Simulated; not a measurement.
Theory: DFT PBE, scalar-relativistic, plane waves, PAW. Cutoff 420 eV, Γ-centred meshes of about 0.25 Å⁻¹ or finer for metals and 0.3 Å⁻¹ for insulators (2π included), Gaussian smearing. Collinear spin where magnetic atoms keep a moment.

Temperature and zero-point effects are left out.

Two relaxed structures of Cs2MnS2:

A. (ferromagnetic moments up to 3.8 μB)

```
CELL_PARAMETERS angstrom
5.83059 0.00000 0.00000
-2.91529 5.04944 0.00000
0.00000 0.00000 12.57635
ATOMIC_POSITIONS crystal
Cs 0.33333 0.66667 0.72498
Cs 0.33333 0.66667 0.27502
Mn 0.66667 0.33333 0.50000
S 0.66667 0.33333 0.32468
S 0.66667 0.33333 0.67532
```

B. (ferromagnetic moments up to 3.8 μB)

```
CELL_PARAMETERS angstrom
-3.31021 3.31021 6.83972
3.31021 -3.31021 6.83972
3.31021 3.31021 -6.83972
ATOMIC_POSITIONS crystal
Cs 0.75000 0.25000 0.50000
Cs 0.25000 0.75000 0.50000
Mn 0.00000 0.00000 0.00000
S 0.16113 0.16113 0.00000
S 0.83887 0.83887 0.00000
```

**Question.** Which would you expect to be lower, and how large is the difference?

**Answer.** B is lower, by 77 meV/atom. A has space group P-6m2 (No. 187), 74.1 Å³/atom and a gap of 0.66 eV on its mesh; B has space group I4/mmm (No. 139), 60.0 Å³/atom and a gap of 0.83 eV. Counting S atoms around Cs and Mn (those within 1.25 times the shortest such distance or 1.15 times the sum of covalent radii), A has Cs 3, Mn 2 and B has Cs 4, Mn 2. In A, Cs has 3 S at 3.42 Å and 3 Mn at 4.40 Å; Mn has 2 S at 2.20 Å and 6 Cs at 4.40 Å; S has 1 Mn at 2.20 Å and 3 Cs at 3.42 Å. In B, Cs has 4 S at 3.53 Å; Mn is surrounded by 2 S at 2.20 Å; S is surrounded by 1 Mn at 2.20 Å and 4 Cs at 3.53 Å. Both come from trial cells of a structure search. The part of the Crystallography Open Database at hand lists Cs2MnS2 in space group No. 72, which no cell shown has.

Weakly bound directions are ill-defined at this level, which has no dispersion term (P-6m2), and this can change margins and order among such cells. Kohn–Sham gaps at this level usually fall short of measured ones. No Hubbard U is applied to the 3d shell of Mn. The magnetic state reached may not be the lowest. With atoms moved at random, B came back. A had no clear such test and can be a saddle point. Some candidate types were left out of the draw beforehand, so a known form may be missing.

Wall-clock times, where recorded: PBE cell relaxation (2 runs, 5 atoms), 1.7 to 2.1 min each on one thread; PBE phonon run, 12 min on 3 threads. They ran on Arm Neoverse V1. Launch command of the longest: `dft run input.yaml --threads 3 --pin off --max-ram 7680MiB --backend cpu --events-out ev --progress --plain --runs-dir out`. Each time covers all that its run computed. The hosts were shared, and the program was a development build.
